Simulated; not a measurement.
## Energy ranking of TiOsC4N4 structures

Level of theory: DFT PBE, scalar-relativistic, plane waves, PAW. Settings: cutoff 420 eV, Γ-centred meshes spaced at most about 0.3 Å⁻¹, and about 0.25 Å⁻¹ or finer for metals (2π included), Gaussian smearing. No spin polarisation.

Formation energies are uncorrected and refer to the elements' standard structures at the same level (N₂ as a molecule).

Temperature and zero-point effects are left out. Only the structures computed here compete, so a lower one can exist. Spin–orbit coupling, which can matter for Os, is left out. The reference form of C is held partly by dispersion forces, which this level lacks.

Invented guesses were relaxed alike, and ends that match in structure were merged. ΔE counts from the first row. Coordination counts N atoms around C, Os and Ti (those within 1.25 times the shortest such distance or 1.15 times the sum of covalent radii, 1.27 where that leaves under three; the shortest distance is added where it exceeds 1.18 times the sum of covalent radii). The ends were matched against large subsets of the Crystallography Open Database and the Materials Project, so a missing match doesn't prove that a structure is unreported.

| # | reached from | type and space group | atoms | Å³/atom | coordination | ΔE (meV/atom) | gap on mesh (eV) | in databases |
| --- | --- | --- | --- | --- | --- | --- | --- | --- |
| 1 | two interpenetrating cyanide-bridged diamond nets | P-43m (No. 215) | 10 | 19.7 | Ti 4, Os 4 from 3.1 Å, C 1 | 0 | 0.00 | no match |
| 2 | stacked square cyanide-bridged sheets | P4/mmm (No. 123) | 10 | 16.4 | Ti 4 from 3.3 Å, Os 4, C 1 | 231 | 0.00 | no match |
| 3 | two interpenetrating cyanide-bridged diamond nets | P-43m (No. 215) | 10 | 20.9 | Ti 4 from 3.2 Å, Os 4, C 1 | 407 | 0.00 | no match |

The lowest: Space group P-43m (No. 215), cubic, a = 5.817 Å. Ti has 4 N at 1.92 Å; around Os lie 4 C at 1.91 Å; C has 1 N at 1.21 Å and 1 Os at 1.91 Å; around N lie 1 C at 1.21 Å and 1 Ti at 1.92 Å. Its energy over the elements is +0.21 eV/atom. It can't be a ground state, since the elements alone are lower. An observed structure of this formula, if there is one, may be missing.

```
CELL_PARAMETERS angstrom
5.81691 0.00000 0.00000
0.00000 5.81691 0.00000
0.00000 0.00000 5.81691
ATOMIC_POSITIONS crystal
Ti 0.50000 0.50000 0.50000
Os 0.00000 0.00000 0.00000
C 0.18947 0.18947 0.18947
C 0.18947 0.81053 0.81053
C 0.81053 0.18947 0.81053
C 0.81053 0.81053 0.18947
N 0.30910 0.30910 0.30910
N 0.30910 0.69090 0.69090
N 0.69090 0.30910 0.69090
N 0.69090 0.69090 0.30910
```

The second: Space group P4/mmm (No. 123), tetragonal, a = 7.437 Å, c = 2.957 Å. Around Ti lie 4 C at 2.13 Å; Os has 4 N at 1.95 Å; C has 1 N at 1.18 Å and 1 Ti at 2.13 Å; N is surrounded by 1 C at 1.18 Å and 1 Os at 1.95 Å. The shortest distance is 1.21 Å (C–N) in the first and 1.18 Å (C–N) in the second. Cells relaxed within their symmetry can be saddle points. Some types were kept out of the candidates beforehand, so the set may lack a known form.
